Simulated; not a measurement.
Input

```yaml
crystal:
  lattice:
    - [2.6354778822, 0.0, 0.0]
    - [0.0, 2.6354778822, 0.0]
    - [0.0, 0.0, 2.6354778822]
  atoms:
    - { symbol: Ga, position: [0.0, 0.0, 0.0] }
hamiltonian:
  xc: revpbe
  pseudopotentials:
    kind: paw
    paw:
      Ga: "pseudopotentials/Ga.paw"
basis:
  ecutwfc: 420
  fft_grid_basis: typed
kpoints:
  mp_grid: { grid: [13, 13, 13], shift: [0, 0, 0] }
magnetization:
  spin_polarized: false
scf:
  occupations: { method: fermi_dirac, width: 0.1 }
  lower_state_search: "off"
output:
  stress: true
```

Output

```
Engine: dft, aarch64-unknown-linux-gnu
Pseudopotentials: kind: paw
Pseudopotential: Ga, paw, valence charge 13, recommended cutoff 420 eV (normal) 
Functional definition: revPBE
  parameter kappa = 1.245
  parameter beta = 0.06672455060314922
  exchange = pbe_x(kappa = kappa, mu = beta*pi^2/3)
  correlation = pbe_c(beta = beta)
Crystal: 1 atoms, lattice volume = 18.305 Å³
Basis set: ecut = 420 eV, 365 PW (Γ)
Bands: 11, of which v1, the nominal top of the filled ones, is band 7 counted from 1 (6 counted from 0)
Symmetry: 48 space group operations
Space group: Pm-3m (ITA 221), of the structure as read, at distance tolerance 2.6e-5 Å
k-points: 84 of 2197
Non-local potential: Ga, projectors of the file, l = 0: 2, l = 1: 2, l = 2: 3, l = 3: 1
PAW form: soft (Blöchl's): semilocal exchange-correlation on the pseudo side does not see the compensation charge
PAW frozen core: Ga, regenerated for the run's functional, and the local potential with it (the file was generated under x = pbe(κ = 0.804, μ = 0.2195149727645171), c = pbe(β = 0.06672455060314922))
PAW one-centre angular grid: Ga, 590 points (default); XC on 64 Gauss nodes
Initial density: superposition of atomic densities (neutral atoms: chi_scale 0, normalization atom), corrected by the library's trained network
Initial wavefunctions: pseudopotential atomic-orbital guess
Functional: x = revpbe(κ = 1.245, μ = 0.2195149727645171), c = pbe(β = 0.06672455060314922)
SCF iter   1: F=—  HF=-3786.871032 eV  |F-HF|=—  |Δ(HF+E_count)|=         —  Δρ=2.77e-3  dr2=5.48e-4  ethr=1.77e-3  ⟨swp⟩=5.1  Hψ=5415  notcnv=0
SCF iter   2: F=—  HF=-3786.870683 eV  |F-HF|=—  |Δ(HF+E_count)|=   3.50e-4  Δρ=5.40e-4  dr2=5.45e-5  ethr=4.22e-6  ⟨swp⟩=2.0  Hψ=2038  notcnv=0
SCF iter   3: F=—  HF=-3786.870662 eV  |F-HF|=—  |Δ(HF+E_count)|=   2.01e-5  Δρ=4.10e-4  dr2=1.73e-5  ethr=4.19e-7  ⟨swp⟩=2.0  Hψ=1357  notcnv=0  defer=4
SCF iter   4: F=—  HF=-3786.870674 eV  |F-HF|=—  |Δ(HF+E_count)|=   1.15e-5  Δρ=6.32e-5  dr2=3.54e-7  ethr=1.33e-7  ⟨swp⟩=3.0  Hψ=1456  notcnv=0  defer=4
iter 5 did not close the SCF: its close was put off for the readings that it lacked (scf_convergence_deferred on its scf_iter line)
SCF iter   5: F=-3786.870674 eV  HF=-3786.870674 eV  |F-HF|=5.19e-9  |Δ(HF+E_count)|=   3.04e-8  Δρ=1.20e-5  dr2=9.92e-9  ethr=2.72e-9  ⟨swp⟩=2.0  Hψ=1450  notcnv=0  defer=4
SCF iter   6: F=-3786.870674 eV  HF=-3786.870674 eV  |F-HF|=3.98e-9  |Δ(HF+E_count)|=   3.68e-9  Δρ=4.79e-6  dr2=2.06e-9  ethr=7.63e-11  ⟨swp⟩=1.4  Hψ=2769  notcnv=0
SCF 1 converged in 6 iterations: F = -3786.870674 eV  dr2 = 2.06e-9
SCF converged after 6 iterations
Free energy (F): -3786.870674 eV
Harris-Foulkes:  -3786.870674 eV  (|F-HF|=3.98e-9)
Internal energy: -3786.853915 eV  (E = F + TS)
E sigma→0 (E₀):  -3786.862294 eV
Entropy (-TS):   -0.016759 eV (-16.759 meV/atom)
Fermi energy:    9.939835 eV
--- Per-component energies (eV) ---
  E_band       = -32.237669
  E_kinetic    = 115.502110
  E_local      = -1803.695013  (includes V_loc(G=0)·N_el)
  E_nonlocal   = 421.884938
  E_hartree    = 848.567779
  E_xc         = -69.789442
  E_vxc        = -58.577516  (∫ρ·V_xc dr)
  E_paw        = -1989.286937  (= ΣΔE_a)
  E_vpaw       = -404.490256  (= ΣTr[D̂ρ^β])
  E_aug_tail   = -0.000134  (compensation charges beyond the density's cutoff)
  E_ewald      = -1309.947846
  E_core_change = -0.089369  (= ΣΔE_core)
  E_smearing   = -0.016759  (= −TS)
  E_closure    = -0.000000  (closes the sum)
  Σ components = -3786.870674   (vs F -3786.870674, Δ=0.00e0)
--- Stress (GPa, compression-positive) ---
        7.059146      -0.000000       0.000000
       -0.000000       7.059146       0.000000
       -0.000000       0.000000       7.059146
  P = ⅓ Tr σ = 7.0591 GPa (70.591 kbar)
```

The revPBE equation of state behind this took 0.57 s of wall time on 2 threads of Arm Neoverse V2. The host was shared, and the program was a development build.
